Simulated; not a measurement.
Here is a calculation.

Contents of input.yaml:

```yaml
crystal:
  lattice:
    - [2.60647773, 0.0, 0.0]
    - [0.0, 2.60647773, 0.0]
    - [0.0, 0.0, 2.60647773]
  atoms:
    - { symbol: Cr, position: [0.0, 0.0, 0.0], spin: 3.0 }
    - { symbol: "N", position: [0.5, 0.5, 0.5] }
hamiltonian:
  xc: pbe
  pseudopotentials: { kind: paw }
magnetization:
  spin_polarized: true
kpoints:
  mp_grid: { grid: [10, 10, 10] }
scf:
  occupations: { method: fermi_dirac, width: 0.05 }
output:
  forces: true
  stress: true
  eigenvalues: true
```

Potentials or basis: built-in PAW.

Launch:

```console
$ dft run input.yaml --threads 2 --pin off --max-ram 5632MiB --backend cpu --events-out ev --progress --plain --runs-dir out
```

What does it give for the net moment?

1.08 μB per cell.

What does it give for the absolute moment?

1.50 μB per cell.

What does it give for the band gap on the k mesh?

None (metal or under the smearing width).

Predict the site moments.

Cr +1.15; N -0.21 μB.

Caveat: a cell with one magnetic atom can't hold antiferromagnetic order, which such compounds often take. With open d or f shells a metallic result of PBE can be an artefact of self-interaction; +U or a hybrid may open a gap.

The PBE single point behind this (2 atoms in its input) took 1.8 s on 2 threads of Intel Xeon Platinum 8375C (Ice Lake), with a peak memory of 0.35 GiB. The host was shared, so the time is rough. The program was a development build.
